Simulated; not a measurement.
# (10,0) SiC nanotube: bands under strain, part 2 of 3

Aim: is the (10,0) SiC nanotube a metal or a semiconductor?

DFT PBE, plane waves, PAW; relaxation of a wire's period (the session's first sound run).

So far. Step 2 (The relaxed wire): The cell's length comes to 5.353 Å with spin left out.

## (3) The perfect wire

This step: DFT PBE, plane waves, PAW; bands of a perfect wire.

At the relaxed period the bands are computed along the axis; those that cross an energy going forward count the channels that a perfect wire would open there.

input.yaml reads:

```yaml
crystal:
  lattice:
    - [16.669, 0.0, 0.0]
    - [0.0, 16.669, 0.0]
    - [0.0, 0.0, 5.3526804092]
  atoms:
    - { symbol: Si, position: [0.204993424, 0.5, 0.999819557] }
    - { symbol: Si, position: [0.261335921, 0.673398805, 0.999818523] }
    - { symbol: Si, position: [0.261335921, 0.326601195, 0.999818523] }
    - { symbol: Si, position: [0.408838401, 0.780568785, 0.999819951] }
    - { symbol: Si, position: [0.591161599, 0.780568785, 0.999819951] }
    - { symbol: Si, position: [0.591161599, 0.219431215, 0.999819951] }
    - { symbol: Si, position: [0.738664079, 0.673398805, 0.999818523] }
    - { symbol: Si, position: [0.738664079, 0.326601195, 0.999818523] }
    - { symbol: Si, position: [0.795006576, 0.5, 0.999819557] }
    - { symbol: C, position: [0.200029217, 0.5, 0.333513487] }
    - { symbol: C, position: [0.257323082, 0.676314506, 0.333514416] }
    - { symbol: C, position: [0.257323082, 0.323685494, 0.333514416] }
    - { symbol: C, position: [0.407304569, 0.785288843, 0.33351392] }
    - { symbol: C, position: [0.407304569, 0.214711157, 0.33351392] }
    - { symbol: C, position: [0.592695431, 0.785288843, 0.33351392] }
    - { symbol: C, position: [0.592695431, 0.214711157, 0.33351392] }
    - { symbol: C, position: [0.742676918, 0.676314506, 0.333514416] }
    - { symbol: C, position: [0.742676918, 0.323685494, 0.333514416] }
    - { symbol: C, position: [0.799970783, 0.5, 0.333513487] }
    - { symbol: Si, position: [0.219431215, 0.591161599, 0.499819951] }
    - { symbol: Si, position: [0.219431215, 0.408838401, 0.499819951] }
    - { symbol: Si, position: [0.326601195, 0.738664079, 0.499818523] }
    - { symbol: Si, position: [0.326601195, 0.261335921, 0.499818523] }
    - { symbol: Si, position: [0.5, 0.795006576, 0.499819557] }
    - { symbol: Si, position: [0.5, 0.204993424, 0.499819557] }
    - { symbol: Si, position: [0.673398805, 0.738664079, 0.499818523] }
    - { symbol: Si, position: [0.673398805, 0.261335921, 0.499818523] }
    - { symbol: Si, position: [0.780568785, 0.591161599, 0.499819951] }
    - { symbol: Si, position: [0.780568785, 0.408838401, 0.499819951] }
    - { symbol: C, position: [0.214711157, 0.592695431, 0.83351392] }
    - { symbol: C, position: [0.214711157, 0.407304569, 0.83351392] }
    - { symbol: C, position: [0.323685494, 0.742676918, 0.833514416] }
    - { symbol: C, position: [0.323685494, 0.257323082, 0.833514416] }
    - { symbol: C, position: [0.5, 0.799970783, 0.833513487] }
    - { symbol: C, position: [0.5, 0.200029217, 0.833513487] }
    - { symbol: C, position: [0.676314506, 0.742676918, 0.833514416] }
    - { symbol: C, position: [0.676314506, 0.257323082, 0.833514416] }
    - { symbol: C, position: [0.785288843, 0.592695431, 0.83351392] }
    - { symbol: C, position: [0.785288843, 0.407304569, 0.83351392] }
    - { symbol: Si, position: [0.408838401, 0.219431215, 0.999819951] }
kpoints:
  mp_grid: { grid: [1, 1, 15] }
  band_path: { path: ["Γ", Z], npoints: 90 }
scf:
  occupations: { method: fermi_dirac, width: 0.05 }
hamiltonian:
  xc: pbe
output:
  dos: { e_range: [-5, 4] }
  write_potential: true
  write_density: true
  volumetric_format: npy
```

Launch:

```sh
$ dft run input.yaml --threads 4 --pin off --max-ram 16384MiB --backend cpu --events-out ev --progress --plain --runs-dir out
```

Numbers of over 12 decimals in the logs are rounded to 6 here.

The log of the run:

```text
[...]
Crystal: 40 atoms, lattice volume = 1487.272 Å³
Basis set: ecut = 420 eV, 29033 PW (Γ)
Bands: 120, of which v1, the nominal top of the filled ones, is band 80 counted from 1 (79 counted from 0)
Symmetry: 8 space group operations
[...]
k-points: 8 of 15 (time reversal used)
[...]
SCF iter   1: F=—  HF=-17720.552021 eV  |F-HF|=—  |Δ(HF+E_count)|=         —  Δρ=1.84e-3  dr2=3.58e-2  ethr=1.77e-3  ⟨swp⟩=11.9  Hψ=6282  notcnv=0  defer=77
[...]
SCF iter   8: F=-17720.598953 eV  HF=-17720.598953 eV  |F-HF|=1.31e-8  |Δ(HF+E_count)|=   1.82e-8  Δρ=1.09e-6  dr2=2.77e-8  ethr=6.25e-11  ⟨swp⟩=3.1  Hψ=1798  notcnv=0
SCF 1 converged in 8 iterations: F = -17720.598953 eV  dr2 = 2.77e-8
[...]
NSCF: frozen V_eff on 91 k-points
WARN: The output density's exchange-correlation potential varies sharply where the density is thin. Do not read a vacuum level from v_tot or v_xc, or from such a field of the output density. On a cell that repeats whose density bears no net charge and no dipole along the vacuum's axis use v_es (v_loc + v_h of the components); under efield.dipole_correction with no amplitude use v_es + v_field, which holds any externa [...]
SCF converged after 8 iterations
Free energy (F): -17720.598953 eV
[...]
Internal energy: -17720.598953 eV  (E = F + TS)
E sigma→0 (E₀):  -17720.598953 eV
Entropy (-TS):   -0.000000 eV (-0.000 meV/atom)
Fermi energy:    -0.111512 eV
[...]
--- Band table (eV; the first three rows and the last of 8) ---
  k-point 0: bands = [... 76 lower, -1.0702, -1.0636, -1.0134, -1.0134, 0.7231, 1.0195, 1.0195, 1.4294, ... 36 higher]
  k-point 1: bands = [... 76 lower, -1.0884, -1.0819, -1.0695, -1.0695, 0.8049, 1.1070, 1.1070, 1.5114, ... 36 higher]
  k-point 2: bands = [... 76 lower, -1.2238, -1.2238, -1.1430, -1.1369, 1.0170, 1.3369, 1.3369, 1.7305, ... 36 higher]
  k-point 7: bands = [... 76 lower, -1.8418, -1.8353, -1.5647, -1.5647, 1.7503, 1.7503, 2.0843, 2.1258, ... 36 higher]
```

The job ended after 9 min (4 threads of Arm Neoverse V1, shared host; peak memory 9.5 GiB).

Numbers from this step:

```
band gap : 1.736 eV
```

Electronic bands along the path, in eV, zero at the Fermi level; v1 is the highest filled band, c1 the lowest empty one:

| point | v4 | v3 | v2 | v1 | c1 | c2 | c3 | c4 |
| --- | --- | --- | --- | --- | --- | --- | --- | --- |
| Γ | -0.96 | -0.95 | -0.90 | -0.90 | 0.83 | 1.13 | 1.13 | 1.54 |
| halfway | -1.52 | -1.52 | -1.21 | -1.21 | 1.63 | 1.94 | 1.97 | 2.01 |
| Z | -1.81 | -1.81 | -1.45 | -1.45 | 1.85 | 1.85 | 2.27 | 2.27 |

The gap is 1.74 eV, with spin left out.

The path shows a direct gap of 1.74 eV (valence top at Γ, conduction bottom at Γ).

## (4) At a strained period, period over the relaxed period 0.96, k-mesh 1×1×12

This step: DFT PBE, plane waves, PAW; relaxation at a fixed period.

The period is set to 0.96 times the relaxed one and the atoms relax within it: strain changes bond lengths and angles, which shifts the bands against each other. Against the first PBE run of this kind, the mesh along the wire has 12 points against 15.

The cell differs from the one that the last finished run ended in (c 5.353 → 5.139 Å).

Changes to input.yaml since step 3:

```diff
@@ -4,3 +4,3 @@
     - [0.0, 16.669, 0.0]
-    - [0.0, 0.0, 5.3526804092]
+    - [0.0, 0.0, 5.1385731929]
   atoms:
@@ -47,3 +47,3 @@
 kpoints:
-  mp_grid: { grid: [1, 1, 15] }
+  mp_grid: { grid: [1, 1, 12] }
   band_path: { path: ["Γ", Z], npoints: 90 }
@@ -53,6 +53,6 @@
   xc: pbe
+relax:
+  max_steps: 40
+  f_tol: 0.02
 output:
-  dos: { e_range: [-5, 4] }
-  write_potential: true
-  write_density: true
-  volumetric_format: npy
+  stress: true
```

The log of the run:

```text
Warning: output.stress: scf.convergence.dr2_threshold = 1e-7 eV (the SCF's general default) is looser than the 4e-9 eV advised for a printed stress (1e-10 eV for each atom of the cell: 40). What an SCF threshold leaves in a stress goes as its square root, and in the free energy as the threshold itself, and one threshold admits the most on a small cell: [figures from the program's tests cut] Every solve of this run an [...]
[...]
Crystal: 40 atoms, lattice volume = 1427.781 Å³
Basis set: ecut = 420 eV, 27969 PW (Γ), exchange–correlation on 240×240×72 points (8 copies of the dense FFT grid, shifted against one another)
Bands: 120, of which v1, the nominal top of the filled ones, is band 80 counted from 1 (79 counted from 0)
Symmetry: 8 space group operations
[...]
k-points: 7 of 12 (time reversal used)
[...]
SCF iter   1: F=—  HF=-17718.793753 eV  |F-HF|=—  |Δ(HF+E_count)|=         —  Δρ=2.01e-3  dr2=5.62e-2  ethr=1.77e-3  ⟨swp⟩=12.7  Hψ=5709  notcnv=0  defer=62
[...]
SCF iter   6: F=-17718.839364 eV  HF=-17718.839364 eV  |F-HF|=4.34e-8  |Δ(HF+E_count)|=   2.85e-6  Δρ=4.37e-6  dr2=4.34e-7  ethr=1.95e-9  ⟨swp⟩=2.0  Hψ=2561  notcnv=0
SCF 1 converged in 6 iterations: F = -17718.839364 eV  dr2 = 4.34e-7
[...]
relax step   1: F+E_penalty+E_count = -17718.83936384 eV  Δ(F+E_penalty+E_count) = +0.000e0 eV  max|allowed force component| = 9.538e-1 eV/Å  Δτ_max = 0.0000 Å  (6 SCF iters, dr2 threshold 1.00e-5 eV, accepted)
[...]
SCF iter   5: F=-17719.155033 eV  HF=-17719.155058 eV  |F-HF|=2.45e-5  |Δ(HF+E_count)|=   4.99e-5  Δρ=4.65e-5  dr2=3.85e-5  ethr=3.55e-8  ⟨swp⟩=3.1  Hψ=3038  notcnv=0
SCF 2 converged in 5 iterations: F = -17719.155033 eV  dr2 = 3.85e-5
[...]
relax step   2: F+E_penalty+E_count = -17719.15503313 eV  Δ(F+E_penalty+E_count) = -3.157e-1 eV  max|allowed force component| = 5.794e-1 eV/Å  Δτ_max = 0.0421 Å  (5 SCF iters, dr2 threshold 5.69e-5 eV, accepted)
SCF iter   1: F=—  HF=-17719.404916 eV  |F-HF|=—  |Δ(HF+E_count)|=         —  Δρ=4.23e-3  dr2=3.87e-1  ethr=2.34e-3  ⟨swp⟩=4.3  Hψ=2008  notcnv=0  defer=227
[...]
SCF iter   6: F=-17719.296099 eV  HF=-17719.296099 eV  |F-HF|=7.14e-7  |Δ(HF+E_count)|=   7.64e-6  Δρ=9.80e-6  dr2=1.23e-6  ethr=1.31e-8  ⟨swp⟩=4.4  Hψ=2554  notcnv=0
SCF 3 converged in 6 iterations: F = -17719.296099 eV  dr2 = 1.23e-6
[...]
relax step   3: F+E_penalty+E_count = -17719.29609945 eV  Δ(F+E_penalty+E_count) = -1.411e-1 eV  max|allowed force component| = 4.318e-2 eV/Å  Δτ_max = 0.0360 Å  (6 SCF iters, dr2 threshold 2.10e-5 eV, accepted)
SCF iter   1: F=—  HF=-17719.297081 eV  |F-HF|=—  |Δ(HF+E_count)|=         —  Δρ=3.77e-4  dr2=4.43e-3  ethr=1.63e-5  ⟨swp⟩=2.0  Hψ=1349  notcnv=0  defer=225
[...]
SCF iter   5: F=-17719.296681 eV  HF=-17719.296681 eV  |F-HF|=8.24e-9  |Δ(HF+E_count)|=   4.20e-9  Δρ=2.44e-6  dr2=7.56e-8  ethr=6.25e-11  ⟨swp⟩=5.0  Hψ=3057  notcnv=0
SCF 4 converged in 5 iterations: F = -17719.296681 eV  dr2 = 7.56e-8
relax step   4: F+E_penalty+E_count = -17719.29668083 eV  Δ(F+E_penalty+E_count) = -5.814e-4 eV  max|allowed force component| = 1.305e-2 eV/Å  Δτ_max = 0.0035 Å  (5 SCF iters, accepted)
[...]
the band table was solved once a step of the walk had ended and its energy, with any forces and stress, was formed, with the checks that follow a solve (6004 applications of the Hamiltonian). They found nothing against the state; the energy, forces and stress were not computed again (output.eigenvalues in the input reference)
[...]
SCF converged after 5 iterations
Free energy (F): -17719.296681 eV
[...]
Internal energy: -17719.296681 eV  (E = F + TS)
E sigma→0 (E₀):  -17719.296681 eV
Entropy (-TS):   -0.000000 eV (-0.000 meV/atom)
Fermi energy:    0.065582 eV
[...]
--- Forces (eV/Å), atoms counted from 1 ---
  atom   1  Si    -0.01304818     0.00000000    -0.00609230
  atom   2  Si    -0.01078504     0.00777814    -0.00612853
  atom   3  Si    -0.01078504    -0.00777814    -0.00612853
  atom   4  Si    -0.00410545     0.01270949    -0.00589497
  atom   5  Si     0.00410545     0.01270949    -0.00589497
  atom   6  Si     0.00410545    -0.01270949    -0.00589497
  atom   7  Si     0.01078504     0.00777814    -0.00612853
  atom   8  Si     0.01078504    -0.00777814    -0.00612853
  atom   9  Si     0.01304818     0.00000000    -0.00609230
  atom  10  C      0.01300798    -0.00000000     0.00604281
  atom  11  C      0.01060405    -0.00767233     0.00615017
  atom  12  C      0.01060405     0.00767233     0.00615017
  atom  13  C      0.00404297    -0.01241103     0.00594514
  atom  14  C      0.00404297     0.01241103     0.00594514
  atom  15  C     -0.00404297    -0.01241103     0.00594514
  atom  16  C     -0.00404297     0.01241103     0.00594514
  atom  17  C     -0.01060405    -0.00767233     0.00615017
  atom  18  C     -0.01060405     0.00767233     0.00615017
  atom  19  C     -0.01300798     0.00000000     0.00604281
  atom  20  Si    -0.01270949     0.00410545    -0.00589497
  atom  21  Si    -0.01270949    -0.00410545    -0.00589497
  atom  22  Si    -0.00777814     0.01078504    -0.00612853
  atom  23  Si    -0.00777814    -0.01078504    -0.00612853
  atom  24  Si    -0.00000000     0.01304818    -0.00609230
  atom  25  Si    -0.00000000    -0.01304818    -0.00609230
  atom  26  Si     0.00777814     0.01078504    -0.00612853
  atom  27  Si     0.00777814    -0.01078504    -0.00612853
  atom  28  Si     0.01270949     0.00410545    -0.00589497
  atom  29  Si     0.01270949    -0.00410545    -0.00589497
  atom  30  C      0.01241103    -0.00404297     0.00594514
  atom  31  C      0.01241103     0.00404297     0.00594514
  atom  32  C      0.00767233    -0.01060405     0.00615017
  atom  33  C      0.00767233     0.01060405     0.00615017
  atom  34  C      0.00000000    -0.01300798     0.00604281
  atom  35  C      0.00000000     0.01300798     0.00604281
  atom  36  C     -0.00767233    -0.01060405     0.00615017
  atom  37  C     -0.00767233     0.01060405     0.00615017
  atom  38  C     -0.01241103    -0.00404297     0.00594514
  atom  39  C     -0.01241103     0.00404297     0.00594514
  atom  40  Si    -0.00410545    -0.01270949    -0.00589497
  max |Σ_I F_I| component: 3.76e-4 eV/Å
--- Stress (GPa, compression-positive) ---
       -0.003584       0.000000       0.000000
        0.000000      -0.003584       0.000000
        0.000000       0.000000       7.073419
  P = ⅓ Tr σ = 2.3554 GPa (23.554 kbar)
--- Band table (eV; the first three rows and the last of 7) ---
  k-point 0: bands = [... 76 lower, -1.0200, -1.0118, -0.8439, -0.8439, 0.9337, 1.2931, 1.2931, 1.7569, ... 36 higher]
  k-point 1: bands = [... 76 lower, -1.0445, -1.0366, -0.9314, -0.9314, 1.0374, 1.4127, 1.4127, 1.8759, ... 36 higher]
  k-point 2: bands = [... 76 lower, -1.1654, -1.1654, -1.1205, -1.1133, 1.2852, 1.7007, 1.7007, 2.0471, ... 36 higher]
  k-point 6: bands = [... 76 lower, -1.8605, -1.8605, -1.5222, -1.5222, 1.8752, 1.8752, 2.2985, 2.2985, ... 36 higher]
--- Relaxed structure (4 steps of the walk, 4 accepted, 0 SCFs on fresh bases) ---
  F+E_penalty+E_count = -17719.29668083 eV   max|allowed force component| = 1.305e-2 eV/Å
  atoms:
    - { symbol: Si, position: [0.201257, 0.5, 0.996473] }
    - { symbol: Si, position: [0.258326, 0.675584, 0.996472] }
    - { symbol: Si, position: [0.258326, 0.324416, 0.996472] }
    - { symbol: Si, position: [0.407688, 0.784116, 0.996472] }
    - { symbol: Si, position: [0.592312, 0.784116, 0.996472] }
    - { symbol: Si, position: [0.592312, 0.215884, 0.996472] }
    - { symbol: Si, position: [0.741674, 0.675584, 0.996472] }
    - { symbol: Si, position: [0.741674, 0.324416, 0.996472] }
    - { symbol: Si, position: [0.798743, 0.5, 0.996473] }
    - { symbol: C, position: [0.195265, 0.5, 0.336861] }
    - { symbol: C, position: [0.253482, 0.679105, 0.336861] }
    - { symbol: C, position: [0.253482, 0.320895, 0.336861] }
    - { symbol: C, position: [0.405836, 0.789814, 0.336862] }
    - { symbol: C, position: [0.405836, 0.210186, 0.336862] }
    - { symbol: C, position: [0.594164, 0.789814, 0.336862] }
    - { symbol: C, position: [0.594164, 0.210186, 0.336862] }
    - { symbol: C, position: [0.746518, 0.679105, 0.336861] }
    - { symbol: C, position: [0.746518, 0.320895, 0.336861] }
    - { symbol: C, position: [0.804735, 0.5, 0.336861] }
    - { symbol: Si, position: [0.215884, 0.592312, 0.496472] }
    - { symbol: Si, position: [0.215884, 0.407688, 0.496472] }
    - { symbol: Si, position: [0.324416, 0.741674, 0.496472] }
    - { symbol: Si, position: [0.324416, 0.258326, 0.496472] }
    - { symbol: Si, position: [0.5, 0.798743, 0.496473] }
    - { symbol: Si, position: [0.5, 0.201257, 0.496473] }
    - { symbol: Si, position: [0.675584, 0.741674, 0.496472] }
    - { symbol: Si, position: [0.675584, 0.258326, 0.496472] }
    - { symbol: Si, position: [0.784116, 0.592312, 0.496472] }
    - { symbol: Si, position: [0.784116, 0.407688, 0.496472] }
    - { symbol: C, position: [0.210186, 0.594164, 0.836862] }
    - { symbol: C, position: [0.210186, 0.405836, 0.836862] }
    - { symbol: C, position: [0.320895, 0.746518, 0.836861] }
    - { symbol: C, position: [0.320895, 0.253482, 0.836861] }
    - { symbol: C, position: [0.5, 0.804735, 0.836861] }
    - { symbol: C, position: [0.5, 0.195265, 0.836861] }
    - { symbol: C, position: [0.679105, 0.746518, 0.836861] }
    - { symbol: C, position: [0.679105, 0.253482, 0.836861] }
    - { symbol: C, position: [0.789814, 0.594164, 0.836862] }
    - { symbol: C, position: [0.789814, 0.405836, 0.836862] }
    - { symbol: Si, position: [0.407688, 0.215884, 0.996472] }
```

It took 9.7 min on 4 threads; peak memory 9.3 GiB.

Relaxation path:

| step | energy less that of the first step (eV) | largest force component (eV/Å) |
| --- | --- | --- |
| 1 | 0.0000 | 0.9538 |
| 2 | -0.3157 | 0.5794 |
| 3 | -0.4567 | 0.0432 |
| 4 | -0.4573 | 0.0130 |

The run keeps the 8 symmetry operations that it works with, so distortions that break them were not tested.

The atoms that moved most (Å):

| atom | dx | dy | dz | length |
| --- | --- | --- | --- | --- |
| C34 | 0.000 | 0.079 | 0.017 | 0.081 |
| C19 | 0.079 | 0.000 | 0.017 | 0.081 |
| C35 | 0.000 | -0.079 | 0.017 | 0.081 |
| C10 | -0.079 | 0.000 | 0.017 | 0.081 |
| C15 | 0.024 | 0.075 | 0.017 | 0.081 |
| C38 | 0.075 | 0.024 | 0.017 | 0.081 |
| C13 | -0.024 | 0.075 | 0.017 | 0.081 |
| C39 | 0.075 | -0.024 | 0.017 | 0.081 |

Final coordinates:

```xyz
40
Lattice="16.6690 0.0000 0.0000 0.0000 16.6690 0.0000 0.0000 0.0000 5.1386" Properties=species:S:1:pos:R:3
Si    3.3548    8.3345    5.1204
Si    4.3060   11.2613    5.1204
Si    4.3060    5.4077    5.1204
Si    6.7957   13.0704    5.1204
Si    9.8733   13.0704    5.1204
Si    9.8733    3.5986    5.1204
Si   12.3630   11.2613    5.1204
Si   12.3630    5.4077    5.1204
Si   13.3142    8.3345    5.1204
C     3.2549    8.3345    1.7310
C     4.2253   11.3200    1.7310
C     4.2253    5.3490    1.7310
C     6.7649   13.1654    1.7310
C     6.7649    3.5036    1.7310
C     9.9041   13.1654    1.7310
C     9.9041    3.5036    1.7310
C    12.4437   11.3200    1.7310
C    12.4437    5.3490    1.7310
C    13.4141    8.3345    1.7310
Si    3.5986    9.8733    2.5512
Si    3.5986    6.7957    2.5512
Si    5.4077   12.3630    2.5512
Si    5.4077    4.3060    2.5512
Si    8.3345   13.3142    2.5512
Si    8.3345    3.3548    2.5512
Si   11.2613   12.3630    2.5512
Si   11.2613    4.3060    2.5512
Si   13.0704    9.8733    2.5512
Si   13.0704    6.7957    2.5512
C     3.5036    9.9041    4.3003
C     3.5036    6.7649    4.3003
C     5.3490   12.4437    4.3003
C     5.3490    4.2253    4.3003
C     8.3345   13.4141    4.3003
C     8.3345    3.2549    4.3003
C    11.3200   12.4437    4.3003
C    11.3200    4.2253    4.3003
C    13.1654    9.9041    4.3003
C    13.1654    6.7649    4.3003
Si    6.7957    3.5986    5.1204
```

This step gave:

```yaml
band_gap: 1.778 eV
```

The electronic bands at the labelled points (eV, zero at the Fermi level; v1 is the highest filled band, c1 the lowest empty one):

| point | v4 | v3 | v2 | v1 | c1 | c2 | c3 | c4 |
| --- | --- | --- | --- | --- | --- | --- | --- | --- |
| Γ | -1.09 | -1.08 | -0.91 | -0.91 | 0.87 | 1.23 | 1.23 | 1.69 |
| halfway | -1.55 | -1.55 | -1.32 | -1.31 | 1.53 | 1.93 | 1.97 | 1.98 |
| Z | -1.93 | -1.93 | -1.59 | -1.59 | 1.81 | 1.81 | 2.23 | 2.23 |

The gap is 1.78 eV, against 1.74 eV under PBE at the relaxed period.

(Part 2 of 3 ends here.)

[Logs are printed without paths, hosts, clocks, repeated set-up lines and the standing remarks that a program may print on its own settings, such as how far it seeks lower states.]

[Hosts, paths, dates, database ids (printed as entryN), source tags and the programs' standing remarks are cut or masked in the printed files.]
